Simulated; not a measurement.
Input

```yaml
crystal:
  lattice:
    - [-1.3815016831, 1.6806066123, 1.2322232461]
    - [1.6806066123, -1.3815016831, 1.2322232461]
    - [2.816426632, 2.816426632, -0.6844120205]
  atoms:
    - { symbol: Mn, position: [0.041701339, 0.958298661, 1.0] }
    - { symbol: Mn, position: [0.708298661, 0.291701339, 0.5] }
hamiltonian:
  xc: rpbe
  pseudopotentials:
    kind: paw
    paw:
      Mn: "pseudopotentials/Mn.paw"
basis:
  ecutwfc: 420
  fft_grid_basis: typed
kpoints:
  mp_grid: { grid: [24, 24, 13], shift: [0, 0, 0] }
magnetization:
  spin_polarized: false
scf:
  occupations: { method: fermi_dirac, width: 0.1 }
```

and its output:

```
Engine: dft, aarch64-unknown-linux-gnu
Pseudopotentials: kind: paw
Pseudopotential: Mn, paw, valence charge 15, recommended cutoff 420 eV (normal) 
Functional definition: RPBE
  parameter kappa = 0.804
  parameter beta = 0.06672455060314922
  exchange = rpbe_x(kappa = kappa, mu = beta*pi^2/3)
  correlation = pbe_c(beta = beta)
Crystal: 2 atoms, lattice volume = 21.881 Å³
Basis set: ecut = 420 eV, 403 PW (Γ)
Bands: 19, of which v1, the nominal top of the filled ones, is band 15 counted from 1 (14 counted from 0)
Symmetry: 4 space group operations
Space group: C2/c (ITA 15), of the structure as read, at distance tolerance 2.8e-5 Å
k-points: 1957 of 7488
Non-local potential: Mn, projectors of the file, l = 0: 3, l = 1: 2, l = 2: 3, l = 3: 1
PAW form: soft (Blöchl's): semilocal exchange-correlation on the pseudo side does not see the compensation charge
PAW frozen core: Mn, regenerated for the run's functional, and the local potential with it (the file was generated under x = pbe(κ = 0.804, μ = 0.2195149727645171), c = pbe(β = 0.06672455060314922))
PAW one-centre angular grid: Mn, 590 points (default); XC on 64 Gauss nodes
Initial density: superposition of atomic densities (neutral atoms: chi_scale 0, normalization atom), corrected by the library's trained network
Initial wavefunctions: pseudopotential atomic-orbital guess
Functional: x = rpbe, c = pbe(β = 0.06672455060314922)
SCF iter   1: F=—  HF=-7806.799742 eV  |F-HF|=—  |Δ(HF+E_count)|=         —  Δρ=7.34e-3  dr2=6.68e-3  ethr=1.77e-3  ⟨swp⟩=3.8  Hψ=132170  notcnv=0
SCF iter   2: F=—  HF=-7806.799216 eV  |F-HF|=—  |Δ(HF+E_count)|=   5.26e-4  Δρ=3.04e-3  dr2=1.06e-3  ethr=2.23e-5  ⟨swp⟩=2.3  Hψ=81859  notcnv=0
SCF iter   3: F=—  HF=-7806.799388 eV  |F-HF|=—  |Δ(HF+E_count)|=   1.72e-4  Δρ=6.07e-4  dr2=3.24e-5  ethr=3.52e-6  ⟨swp⟩=2.0  Hψ=49283  notcnv=0
SCF iter   4: F=—  HF=-7806.799404 eV  |F-HF|=—  |Δ(HF+E_count)|=   1.58e-5  Δρ=1.08e-4  dr2=1.38e-6  ethr=1.08e-7  ⟨swp⟩=2.0  Hψ=55516  notcnv=0
SCF iter   5: F=—  HF=-7806.799405 eV  |F-HF|=—  |Δ(HF+E_count)|=   3.61e-7  Δρ=4.62e-5  dr2=1.82e-7  ethr=4.58e-9  ⟨swp⟩=2.3  Hψ=53855  notcnv=0
SCF iter   6: F=-7806.799405 eV  HF=-7806.799405 eV  |F-HF|=4.69e-9  |Δ(HF+E_count)|=   5.41e-8  Δρ=1.06e-5  dr2=1.18e-8  ethr=3.33e-10  ⟨swp⟩=3.0  Hψ=95738  notcnv=0
SCF 1 converged in 6 iterations: F = -7806.799405 eV  dr2 = 1.18e-8
SCF converged after 6 iterations
Free energy (F): -7806.799405 eV
Harris-Foulkes:  -7806.799405 eV  (|F-HF|=4.69e-9)
Internal energy: -7806.702358 eV  (E = F + TS)
E sigma→0 (E₀):  -7806.750881 eV
Entropy (-TS):   -0.097047 eV (-48.523 meV/atom)
Fermi energy:    19.897395 eV
--- Per-component energies (eV) ---
  E_band       = -324.453804
  E_kinetic    = 615.800537
  E_local      = -3159.912427  (includes V_loc(G=0)·N_el)
  E_nonlocal   = 470.995337
  E_hartree    = 1314.786119
  E_xc         = -231.387040
  E_vxc        = -296.173540  (∫ρ·V_xc dr)
  E_paw        = -2601.819294  (= ΣΔE_a)
  E_vpaw       = -584.729102  (= ΣTr[D̂ρ^β])
  E_aug_tail   = -0.000017  (compensation charges beyond the density's cutoff)
  E_ewald      = -4215.066198
  E_core_change = -0.099375  (= ΣΔE_core)
  E_smearing   = -0.097047  (= −TS)
  E_closure    = 0.000000  (closes the sum)
  Σ components = -7806.799405   (vs F -7806.799405, Δ=0.00e0)
```

Timing: the run behind this (2 atoms in its input) took 15 s (wall time) on 2 threads of Arm Neoverse V2. The host was shared, so the time is rough. The program was a development build.
